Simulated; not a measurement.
All numbers below come from DFT PBE, scalar-relativistic, plane waves, PAW. Settings: cutoff 420 eV, Γ-centred meshes spaced at most about 0.3 Å⁻¹, and about 0.25 Å⁻¹ or finer for metals (2π included), Gaussian smearing. No spin polarisation in the final relaxations.

All energies are static (0 K, no zero-point motion).

Two relaxed structures of Sn₃TeO₂:

A.

```xyz
6
Lattice="5.2088 0.0000 0.0000 -2.6044 4.5110 0.0000 0.0000 0.0000 6.3320" Properties=species:S:1:pos:R:3 pbc="T T T"
Sn    0.0000    0.0000    3.1660
Sn    0.0000    3.0073    0.0000
Sn    0.0000    3.0073    3.1660
Te    0.0000    0.0000    0.0000
O     2.6044    1.5037    2.4915
O     2.6044    1.5037    3.8405
```

B.

```xyz
6
Lattice="7.4666 0.0000 0.0000 -3.7333 6.4662 0.0000 0.0000 0.0000 3.0750" Properties=species:S:1:pos:R:3 pbc="T T T"
Sn    3.7333    0.0000    0.0000
Sn   -1.8666    3.2331    0.0000
Sn    1.8666    3.2331    0.0000
Te    0.0000    0.0000    1.5375
O     0.0000    4.3108    0.0000
O     3.7333    2.1554    0.0000
```

Question: Which is lower in energy, and by how much?

Answer: B is lower, by 0.46 eV/atom. A has space group P-6m2 (No. 187), 24.8 Å³/atom and no gap on its mesh; B has space group P6/mmm (No. 191), 24.7 Å³/atom and no gap. The shortest distance is 1.35 Å (O–O) in A and 2.16 Å (Sn–O) in B. A holds O–O pairs (shortest 1.35 Å, as in superoxide); in B the shortest O–O distance is 3.07 Å. In A, around Sn on its first site lie 3 Sn at 3.01 Å, 6 O at 3.08 Å and 2 Te at 3.17 Å; Te is surrounded by 5 Sn at 3.01–3.17 Å; around O lie 1 O at 1.35 Å and 6 Sn at 3.08 Å; 2 more sites not described. In B, around Sn lie 2 O at 2.16 Å; Te is surrounded by 2 Te at 3.07 Å; around O lie 3 Sn at 2.16 Å. Both come from invented guesses. A third cell relaxed alike, in P6/mmm, lies 18 meV/atom below the lower of the two.

Spin–orbit coupling, which can matter for Te, is left out. Cells relaxed within their symmetry can be saddle points.

Timing: 3 of the runs behind this (PBE cell relaxation; inputs of 6 atoms) took 57 s to 5.4 min of wall time each, on one thread of Arm Neoverse V2. Launch command: `dft run input.yaml --threads 1 --pin off --max-ram 2560MiB --backend cpu --events-out ev --progress --plain --runs-dir out`. The hosts were shared, and the program was a development build.
